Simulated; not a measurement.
## Cd₃SeS₂: competing structures

These are results of DFT PBE, scalar-relativistic, plane waves, PAW, not measurements. Settings: cutoff 420 eV, Γ-centred meshes spaced at most about 0.3 Å⁻¹ (2π included), Gaussian smearing. No spin polarisation.

The zero of energy is the elements' standard structures at the same level; no fitted shifts are applied.

Temperature and zero-point effects are left out. The comparison covers the computed candidates alone. Kohn–Sham gaps at this level usually fall short of measured ones. The reference forms of S and Se are held partly by dispersion forces, which this level lacks.

Invented guesses were relaxed alike, and ends that match in structure were merged. ΔE counts from the first row. Coordination counts S or Se atoms around Cd (for each partner element, those within 1.25 times its shortest distance or 1.15 times the sum of covalent radii, where it is the nearest in units of that sum or under 1.3). The ends were matched against large subsets of the Crystallography Open Database and the Materials Project, so a missing match doesn't prove that a structure is unreported.

```csv
#,reached from,type and space group,atoms,Å³/atom,coordination,ΔE (meV/atom),gap on mesh (eV),in databases,checks
1,Se and S ordered on zinc blende sites,I-4m2 (No. 119),6,27.2,Cd 4,0,0.80,no match,-
2,Se and S ordered on wurtzite sites,P3m1 (No. 156),12,27.2,Cd 4,2,0.65,no match,-
3,Se and S ordered on wurtzite sites,P6_3mc (No. 186),12,27.2,Cd 4,2,0.73,no match,no imaginary mode on a 2×2×1 q mesh
4,Se and S ordered on wurtzite sites,P3m1 (No. 156),12,27.2,Cd 4,2,0.71,no match,-
5,Se and S ordered on zinc blende sites,P3m1 (No. 156),6,27.2,Cd 4,3,0.66,no match,-
```

The first two are tied within the noise. The first: Space group I-4m2 (No. 119), tetragonal, a = 4.255 Å, c = 18.031 Å. Cd on a site of symmetry 2mm has 2 S at 2.58 Å and 2 Se at 2.66 Å; around Cd on a site of symmetry -4m2 lie 4 S at 2.58 Å; Se has 4 Cd at 2.66 Å; around S lie 4 Cd at 2.58 Å. Its energy over the elements is −0.645 eV/atom. It lies below the elements, which doesn't yet make it stable against other compounds or structures. An observed structure of this formula, if there is one, may be missing.

```cif
data_structure
_symmetry_space_group_name_H-M 'I-4m2'
_symmetry_Int_Tables_number 119
_cell_length_a 4.2552
_cell_length_b 4.2552
_cell_length_c 18.0315
_cell_angle_alpha 90.000
_cell_angle_beta 90.000
_cell_angle_gamma 90.000
_cell_volume 326.49
loop_
_atom_site_label
_atom_site_type_symbol
_atom_site_symmetry_multiplicity
_atom_site_Wyckoff_symbol
_atom_site_fract_x
_atom_site_fract_y
_atom_site_fract_z
_atom_site_occupancy
Cd1 Cd 4 e 0.50000 0.50000 0.33888 1
Cd2 Cd 2 b 0.50000 0.50000 0.00000 1
Se1 Se 2 d 0.50000 0.00000 0.25000 1
S1 S 4 f 0.00000 0.50000 0.08045 1
```

The second: Space group P3m1 (No. 156), trigonal, a = 4.258 Å, c = 20.819 Å. Cd on its first site is surrounded by 4 Se at 2.65–2.68 Å; around Cd on its second site lie 4 S at 2.57–2.59 Å; Se on its first site has 4 Cd at 2.65–2.68 Å; around S on its first site lie 4 Cd at 2.57–2.58 Å; 8 more sites not described. Counting S or Se atoms around Cd, the first and the second both have Cd 4. Shaken at random and relaxed again, row 1 came back. Shaken at random and relaxed again, row 2 came back. Shaken at random and relaxed again, row 3 came back. Cells without such a test can be saddle points.

Space group P3m1 (No. 156). a = 4.258 Å, b = 4.258 Å, c = 20.819 Å, α = 90.00°, β = 90.00°, γ = 120.00°
| atom | site | symmetry | x | y | z |
| --- | --- | --- | --- | --- | --- |
| Cd | 1b | 3m. | 0.3333 | 0.6667 | 0.0017 |
| Cd | 1b | 3m. | 0.3333 | 0.6667 | 0.3394 |
| Cd | 1b | 3m. | 0.3333 | 0.6667 | 0.6634 |
| Cd | 1c | 3m. | 0.6667 | 0.3333 | 0.1776 |
| Cd | 1c | 3m. | 0.6667 | 0.3333 | 0.5014 |
| Cd | 1c | 3m. | 0.6667 | 0.3333 | 0.8255 |
| Se | 1b | 3m. | 0.3333 | 0.6667 | 0.1303 |
| Se | 1c | 3m. | 0.6667 | 0.3333 | 0.9545 |
| S | 1b | 3m. | 0.3333 | 0.6667 | 0.4630 |
| S | 1b | 3m. | 0.3333 | 0.6667 | 0.7871 |
| S | 1c | 3m. | 0.6667 | 0.3333 | 0.3010 |
| S | 1c | 3m. | 0.6667 | 0.3333 | 0.6250 |
